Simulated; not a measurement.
This run works on a generated trial structure, not on a known crystal.

Input and command of a plane-wave DFT calculation:

```yaml
crystal:
  lattice:
    - [3.1965803894, 0.0, 0.0]
    - [-1.5982901947, 2.7683198225, 0.0]
    - [0.0, 0.0, 15.7842275005]
  atoms:
    - { symbol: Si, position: [0.3333333333, 0.6666666667, 0.5004837766] }
    - { symbol: Si, position: [0.6666666667, 0.3333333333, 0.0004837766] }
    - { symbol: Ge, position: [0.3333333333, 0.6666666667, 0.1648194573] }
    - { symbol: Ge, position: [0.3333333333, 0.6666666667, 0.8348395005] }
    - { symbol: Ge, position: [0.6666666667, 0.3333333333, 0.3348395005] }
    - { symbol: Ge, position: [0.6666666667, 0.3333333333, 0.6648194573] }
    - { symbol: C, position: [0.3333333333, 0.6666666667, 0.2914569151] }
    - { symbol: C, position: [0.3333333333, 0.6666666667, 0.6208735095] }
    - { symbol: C, position: [0.3333333333, 0.6666666667, 0.962526871] }
    - { symbol: C, position: [0.6666666667, 0.3333333333, 0.1208735095] }
    - { symbol: C, position: [0.6666666667, 0.3333333333, 0.462526871] }
    - { symbol: C, position: [0.6666666667, 0.3333333333, 0.7914569151] }
basis:
  ecutwfc: 420
kpoints:
  mp_grid: { grid: [12, 12, 2] }
hamiltonian:
  xc: pbe
scf:
  occupations: { method: gaussian, width: 0.02 }
output:
  forces: true
  stress: true
  eigenvalues: true
relax:
  adjacent_minimum: "off"
  f_tol: 0.01
  max_steps: 80
  cell: { stress_tol: 0.05 }
```

```bash
dft run input.yaml --threads 1 --pin off --max-ram 2560MiB --backend cpu --events-out ev --progress --plain --runs-dir out
```

Processor: Intel(R) Xeon(R) Processor @ 2.50GHz (Skylake/Cascade Lake), 1 thread, on a host shared with other jobs.

**Question.** Estimate time, memory and problem size.

**Answer.** About 4.4 min, peak memory 0.55 GiB. It solves 56 bands at 38 k points (after reduction by symmetry) with about 2753 plane waves (on the last cell), in 25 SCF iterations over 4 ionic steps.
